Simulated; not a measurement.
**Energy ranking of Al2Cl structures**

Method: DFT PBE, scalar-relativistic, plane waves, PAW. Settings: cutoff 420 eV, Γ-centred meshes spaced at most about 0.3 Å⁻¹, and about 0.25 Å⁻¹ or finer for metals (2π included), Gaussian smearing. No spin polarisation.

Formation energies are uncorrected and refer to the elements' standard structures at the same level (Cl₂ as a molecule).

Temperature and zero-point effects are left out. Larger cells and other orderings weren't all tried, so the list isn't exhaustive. For metals, differences of a few meV/atom aren't resolved. No dispersion correction is applied, so the spacing and binding between layers, chains or molecules are poorly described (P4/nmm, P4/mmm at 24.2 Å³/atom), and this can change margins and order among such cells. In P-3m1, R-3m, P4/mmm at 24.2 Å³/atom, P6_222, P4/mmm at 21.6 Å³/atom and others an odd number of electrons in the primitive cell allows no gap without spin; a larger cell or a magnetic state could open one.

Invented guesses were relaxed alike, and ends that match in structure were merged. ΔE counts from the first row. Coordination counts Cl atoms around Al (those within 1.25 times the shortest such distance or 1.15 times the sum of covalent radii; the shortest distance is added where it is long for a bond; a slash parts the counts of unlike sites). The ends were matched against large subsets of the Crystallography Open Database and the Materials Project, so a missing match doesn't prove that a structure is unreported.

```
 #                       reached from                  type and space group  atoms  Å³/atom                  coordination  ΔE (meV/atom)  gap on mesh (eV)  in databases
 1                Ta2Se type (P4/nmm)                      P4/nmm (No. 129)      6     20.1  Al 1 from 3.5 Å/4 from 2.7 Å              0              0.00      no match
 2         anti-ZnCl2 type (P4_2/nmc)                    P4_2/nmc (No. 137)      6     21.7               Al 2 from 2.7 Å            125              0.00      no match
 3                  Ag2F type (P-3m1)  anti-cadmium iodide, P-3m1 (No. 164)      3     18.5               Al 3 from 2.8 Å            150              0.00      no match
 4  anti-cadmium chloride type (R-3m)                        R-3m (No. 166)      3     18.5               Al 3 from 2.8 Å            167              0.00      no match
 5                        random cell                      P4/mmm (No. 123)      3     24.2               Al 4 from 3.1 Å            258              0.00      no match
 6                CrSi2 type (P6_222)                      P6_222 (No. 180)      9     22.6               Al 2 from 2.7 Å            268              0.00      no match
 7                 ZrNi2 type (Fd-3m)                       Fd-3m (No. 227)      6     21.9               Al 6 from 3.3 Å            367              0.00      no match
 8                Ga2Cu type (P4/mmm)                      P4/mmm (No. 123)      3     21.6               Al 4 from 3.0 Å            416              0.00      no match
 9                  TbH2 type (Fm-3m)        anti-fluorite, Fm-3m (No. 225)      3     28.0               Al 4 from 3.0 Å            757              0.00      no match
10                        random cell              cuprite, Pn-3m (No. 224)      6     38.0               Al 2 from 2.6 Å            900              0.00      no match
```

The lowest: Space group P4/nmm (No. 129), tetragonal, a = 3.069 Å, c = 12.795 Å. Al on its first site has 4 Cl at 2.69 Å, 4 Al at 2.88 Å, 4 Al at 3.07 Å and 1 Al at 3.77 Å; around Al on its second site lie 8 Al at 2.87–2.88 Å, 4 Al at 3.07 Å, 1 Cl at 3.48 Å and 1 Al at 3.77 Å; around Cl lie 4 Al at 2.69 Å, 4 Cl at 3.07 Å and 1 Al at 3.48 Å. Its energy over the elements is −0.29 eV/atom. It lies below the elements, which doesn't yet make it stable against other compounds or structures. An observed structure of this formula, if there is one, may be missing.

```
Al Cl
1.0
     3.06894    0.00000    0.00000
     0.00000    3.06894    0.00000
     0.00000    0.00000   12.79481
Al Cl
4 2
Direct
  0.50000 0.00000 0.77891
  0.00000 0.50000 0.22109
  0.00000 0.50000 0.92638
  0.50000 0.00000 0.07362
  0.00000 0.50000 0.65416
  0.50000 0.00000 0.34584
```

The second: Space group P4_2/nmc (No. 137), tetragonal, a = 3.519 Å, c = 10.496 Å. Around Al lie 2 Cl at 2.71 Å and 4 Al at 2.73 Å; Cl has 4 Al at 2.71 Å. Counting Cl atoms around Al, the first has Al 1 from 3.5 Å/4 from 2.7 Å and the second has Al 2 from 2.7 Å. Cells relaxed within their symmetry can be saddle points.

```cif
data_structure
_symmetry_space_group_name_H-M 'P4_2/nmc:1'
_symmetry_Int_Tables_number 137
_cell_length_a 3.5193
_cell_length_b 3.5193
_cell_length_c 10.4958
_cell_angle_alpha 90.000
_cell_angle_beta 90.000
_cell_angle_gamma 90.000
_cell_volume 130.00
loop_
_atom_site_label
_atom_site_type_symbol
_atom_site_symmetry_multiplicity
_atom_site_Wyckoff_symbol
_atom_site_fract_x
_atom_site_fract_y
_atom_site_fract_z
_atom_site_occupancy
Al1 Al 4 d 0.00000 0.50000 0.19641 1
Cl1 Cl 2 a 0.00000 0.00000 0.00000 1
```

Some structure types and database cells were kept out of the candidates from the start, so a known form may be missing.
